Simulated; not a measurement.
**7 guesses for SiGe2S and where they end**

Computed with DFT PBE, scalar-relativistic, plane waves, PAW. All cells share a 420 eV cutoff and Γ-centred k meshes spaced at most about 0.3 Å⁻¹ (about 0.25 or finer for metals, 2π included). No spin polarisation in the final relaxations.

Each guess was relaxed in cell and atoms at zero pressure, within the symmetry of its start. These are static total energies at zero pressure. Coordination counts Ge or Si atoms around S (for each partner element, those within 1.25 times its shortest distance or 1.15 times the sum of covalent radii, where it is the nearest in units of that sum or under 1.3; the shortest distance is added where it is long for a bond).

| guess | made from | start group | V start (Å³/atom) | end group | V end (Å³/atom) | coordination at the end | gap on mesh (eV) | E over the lowest end (meV/atom) |
| --- | --- | --- | --- | --- | --- | --- | --- | --- |
| 1 | Cr2SbAs type | P-6m2 | 18.5 | ? | ? | ? | ? | ? |
| 2 | random cell | P4mm | 23.4 | P4/mmm | 21.4 | S 2 | 0 | 328 |
| 3 | Fe2PtRh type | P4/mmm | 18.9 | P4/mmm | 17.6 | S 8 from 2.8 Å | 0 | 316 |
| 4 | random cell | P6/mmm | 23.4 | P6/mmm | 22.5 | S 2 | 0 | 431 |
| 5 | AgSbTe2 type | P4/mmm | 18.1 | P4/mmm | 18.5 | S 6 | 0 | 0 |
| 6 | TaInSe2 type | P-6m2 | 18.8 | P-6m2 | 19.2 | S 6 | 0 | 401 |
| 7 | TmIn2Sn type | P4/mmm | 18.4 | P4/mmm | 18.7 | S 4 from 2.6 Å | 0 | 351 |

Guess 1 as it starts:

```xyz
4
Lattice="3.8136 0.0000 0.0000 -1.9068 3.3026 0.0000 0.0000 0.0000 5.8738" Properties=species:S:1:pos:R:3 pbc="T T T"
Si    0.0000    0.0000    0.0000
Ge    1.9068    1.1009    4.3108
Ge    1.9068    1.1009    1.5630
S     0.0000    2.2018    2.9369
```

Q: Fill in the missing row: what does this guess relax into, and where does it rank?

A: It ends in space group P-6m2 (No. 187), with a = 3.659 Å, c = 6.477 Å, 18.8 Å³/atom and no gap. It lies 104 meV/atom over the lowest end, above guess 5 and below guess 3. Counting Ge or Si atoms around S, this end has S 6 from 2.7 Å and the lowest (guess 5) has S 6.

```
CELL_PARAMETERS angstrom
3.65925 0.00000 0.00000
-1.82963 3.16900 0.00000
0.00000 0.00000 6.47707
ATOMIC_POSITIONS crystal
Si 0.00000 0.00000 0.00000
Ge 0.66667 0.33333 0.76958
Ge 0.66667 0.33333 0.23042
S 0.33333 0.66667 0.50000
```

Formation energies are uncorrected and refer to the elements' standard structures at the same level.

Q: Is the lowest end bound against the elements?

A: No: its formation energy is +0.08 eV/atom. A positive value: parting into the elements would lower its energy.

For metals, differences of a few meV/atom aren't resolved. Weakly bound directions are ill-defined at this level, which has no dispersion term (P4/mmm at 18.7 Å³/atom), and this can change margins and order among such cells. The reference form of S is held partly by dispersion forces, which this level lacks. Cells relaxed within their symmetry can be saddle points. A lower structure may well exist outside this small set. Some structure types and database cells were kept out of the candidates from the start, so a known form may be missing.

Timing: 7 of the runs behind this (PBE cell relaxation; inputs of 4 atoms) took 56 s to 3.7 min of wall time each (median 66 s), on one thread of Arm Neoverse V2. Launch command: `dft run input.yaml --threads 1 --pin off --max-ram 2560MiB --backend cpu --events-out ev --progress --plain --runs-dir out`. The hosts were shared, and the program was a development build.
